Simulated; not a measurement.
## ScW (P4/nmm) at 2 levels of theory

One geometry, relaxed with PBE; plane waves with PAW potentials, scalar-relativistic. Collinear spin in the rows PBE; the others have none, so their zero moments are imposed. Gaps are the least over mesh and band path; pressure is positive in compression.

```cif
data_structure
_symmetry_space_group_name_H-M 'P 1'
_symmetry_Int_Tables_number 1
_cell_length_a 3.2083
_cell_length_b 3.2083
_cell_length_c 15.5496
_cell_angle_alpha 90.000
_cell_angle_beta 90.000
_cell_angle_gamma 90.000
_cell_volume 160.05
loop_
_atom_site_label
_atom_site_type_symbol
_atom_site_fract_x
_atom_site_fract_y
_atom_site_fract_z
_atom_site_occupancy
Sc1 Sc 0.00000 0.50000 0.73608 1
Sc2 Sc 0.50000 0.00000 0.26392 1
Sc3 Sc 0.50000 0.00000 0.57178 1
Sc4 Sc 0.00000 0.50000 0.42822 1
W1 W 0.00000 0.50000 0.94679 1
W2 W 0.50000 0.00000 0.85099 1
W3 W 0.50000 0.00000 0.05321 1
W4 W 0.00000 0.50000 0.14901 1
```

```csv
level,cutoff (eV),k mesh,gap (eV),pressure (GPa),largest moment (μB)
PBE,420,10×10×2,0,0.0,0.22
```

Task: What comes out on the same cell with r2SCAN?

Result:
```json
{"level": "r2SCAN", "cutoff (eV)": "500", "k mesh": "10×10×2", "gap (eV)": "0", "pressure (GPa)": "-1.4", "largest moment (μB)": "0.00"}
```

Spin-orbit coupling matters for the bands of heavy elements and is left out.

The cell was found from a proposed guess, not taken from experiment.

Cost: 4 of the runs behind this (inputs of 8 atoms) needed 42 s to 11 min of wall time each, on one thread of Intel Xeon at 2.7 GHz. Of these: r2SCAN single point, 3.9 min; PBE cell relaxation (2 runs), 42 s to 11 min each. Each time covers all that its run computed. The hosts were shared, and the program was a development build.
